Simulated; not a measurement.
# Is this NiC result the lowest state?

We look at NiC: a test cell of our own (not relaxed), with 8 atoms per cell.

Level of theory: DFT, PBE, norm-conserving potentials, plane waves, scalar-relativistic.

```yaml
crystal:
  lattice:
    - [4.711178197, 0, 0]
    - [0, 4.711178197, 0]
    - [0, 0, 2.355589098]
  atoms:
    - { symbol: Ni, position: [0.004196078, -0.008588235, 0.017215686], spin: 1.0 }
    - { symbol: C, position: [0.246823529, 0.256392157, 0.51054902] }
    - { symbol: Ni, position: [-0.00372549, 0.496823529, 0.022313725], spin: -1.0 }
    - { symbol: C, position: [0.26, 0.759372549, 0.526470588] }
    - { symbol: Ni, position: [0.490313725, -0.007098039, 0.017058824], spin: -1.0 }
    - { symbol: C, position: [0.758980392, 0.242352941, 0.510862745] }
    - { symbol: Ni, position: [0.506941176, 0.509607843, 0.026313725], spin: 1.0 }
    - { symbol: C, position: [0.74172549, 0.750745098, 0.52945098] }
hamiltonian:
  xc: pbe
  pseudopotentials: { kind: nc }
kpoints:
  mp_grid: { grid: [1, 1, 1], shift: [0, 0, 0] }
magnetization:
  spin_polarized: true
scf:
  occupations: { method: fermi_dirac }
```

Settings in force: cutoff 1400 eV, smearing width 0.1 eV; default search for lower states (repeat 2, with the cell or another key changed very slightly).

The run converged after 37 iterations in all: ferromagnetic, site moments Ni1 -0.19, C2 -0.60, Ni3 -0.25, C4 -0.60, Ni5 -0.19, C6 -0.59, Ni7 -0.18, C8 -0.62 μB, total -3.85 μB per cell.

One k-point is far from converged for this cell: the case tests the SCF and predicts nothing for the material.

Site moments are taken inside atomic spheres and don't add up to the total.

Question: The run converged. Is this the lowest state of the cell, and if not, what lies lower and how is it reached?

Answer: As far as the runs go, yes: it is the lowest of 2 states reached by 12 converged runs, and the next lies 27.5 meV/atom higher (ferromagnetic, site moments Ni1 -0.20, Ni3 -0.28, Ni5 -0.19, Ni7 -0.18 μB, total -1.64 μB per cell). That doesn't prove a ground state. Only collinear orders within this cell were tried; the true ground state may need a larger cell. Sign patterns typed on Ni1 Ni3 Ni5 Ni7: +--+; other orders that fit weren't typed. No run without spin polarisation was made.

Time and hardware: 12 timed runs behind this (PBE single point; inputs of 8 atoms) took 3.1 to 24 s of wall time each (median 7.5 s), on 2 threads (processor not recorded). The program was a development build.
